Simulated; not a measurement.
# Ca₂HN: N-14 nuclear quadrupole resonance

Cell: an entry of the Crystallography Open Database (COD), ions relaxed with PBE at fixed cell.

Space group Fd-3m:1 (No. 227); a = 10.1300 Å.

| site | Wyckoff | site symmetry | x | y | z |
| --- | --- | --- | --- | --- | --- |
| Ca | 32e | .3m | 0.8872 | 0.8872 | 0.3872 |
| H | 16c | .-3m | 0.6250 | 0.6250 | 0.1250 |
| N | 16d | .-3m | 0.1250 | 0.1250 | 0.6250 |

One atom of each set is listed; the run and its k-mesh use a cell of 16 atoms with edges of 7.16, 7.16, 7.16 Å.

Level of theory: DFT, r2SCAN, plane waves and PAW, scalar-relativistic, 500 eV cutoff, Γ-centred 5×5×5 k-points, Fermi–Dirac smearing 0.05 eV.

N-14: I = 1, Q = 20.44 mb (year-2017 value). Static lattice, zero field.

(1) The simulated lines lie at 0.404 MHz. What are |C_Q|, η and |V_zz| at N?

## Answers

(1) For I = 1 the lines are ν± = (3/4)|C_Q|(1 ± η/3) and ν₀ = |C_Q|η/2. Here |C_Q| = 0.539 MHz, η = 0.00 and |V_zz| = 1.09 × 10²¹ V/m². The calculation gives V_zz negative; the lines don't show the sign. The site has 6 Ca at 2.42 Å.

An axis of threefold or higher order runs through N, so V_zz lies along it and η is zero.

Time and hardware: the run behind this (16 atoms in its input) took 25 s (wall time) on one thread of Intel Xeon Platinum 8375C (Ice Lake). The command was `dft run input.yaml --threads 1 --pin off --max-ram 2560MiB --backend cpu --events-out ev --progress --plain --runs-dir out`. The host was shared, so the time is rough. The program was a development build.
